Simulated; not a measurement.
# Rb₂PtCl₆, a cell with some sites substituted

```
Rb Cl Pt
1.0
     0.03769    5.01737    5.22562
     4.94178    0.30546    4.95786
     5.19539    5.00320    0.05186
Rb Cl Pt
2 6 1
Direct
  0.24827 0.25523 0.24780
  0.75190 0.75008 0.74540
  0.24038 0.23765 0.76504
  0.76102 0.76097 0.23879
  0.76008 0.24111 0.23587
  0.24655 0.76094 0.76430
  0.24697 0.75233 0.24537
  0.76083 0.24709 0.75526
  0.00510 0.98503 0.00914
```

Method: PBE, no spin polarisation; PAW, plane waves to 420 eV, 3×4×3 (shifted by 0, 0, 0.5 steps) mesh, cold occupations (width 0.0755 eV), atoms fixed.

(1) What do density and ELF say about some of the short contacts?

(2) Which element gives electrons and which takes them?

(3) Is it stable against the elements?

(4) Where is the largest force?

(5) Is the cell too large or too small?

(6) What is the character of the valence top and the conduction bottom?

(7) Metal or insulator? Give the gap.

Origin: a cell with some sites substituted, so it need not be a known compound. Caveats: an odd or shifted mesh can miss the band edges, so this level's true gap may be smaller; no spin-orbit coupling, which can shift this gap by tenths of an eV; atoms or cell far from equilibrium.

Answers

(1) Cl–Pt at 2.33 Å: least valence density 0.69 e/Å³ and ELF 0.40 there. Rb–Cl at 3.36 Å: least valence density 0.07 e/Å³ and ELF 0.04 there, a closed-shell (ionic or weak) contact. Both are smooth PAW fields, read partly inside the augmentation spheres.

(2) Bader charges in e: Rb +0.87, Pt +0.94, Cl -0.45. In the mean Pt gives up most and Cl takes most.

(3) -1.24 eV an atom against the elements' usual phases (free molecules for gases, crystals otherwise, with no correction for O₂ or N₂), so it is bound against them; other compounds may still compete. Relaxing would lower it.

(4) The largest is on Pt9: 1.62 eV/Å, components (0.61, -1.09, 1.03). It makes 129° with the line to a nearest neighbour, Cl7 at 2.33 Å.

(5) The pressure is -0.5 GPa (compression positive), so with the atoms held at these fractions the cell is close to zero pressure; the forces are large, so a full relaxation may end otherwise. The principal stresses -1.8, -1.1, 1.5 GPa differ, so its shape would change too.

(6) Within 0.7 eV of the edges, the states project mainly on Cl p (77 %) and Pt d (22 %) below the gap and on Cl p (58 %) and Pt d (38 %) above it.

(7) The gap on the k mesh is 1.39 eV; the mesh may miss the band edges, so the true gap of this level can be smaller.

Run time: the run behind this (9 atoms in its input) took 79 s of wall time on 2 threads (processor not recorded). The program was a development build.
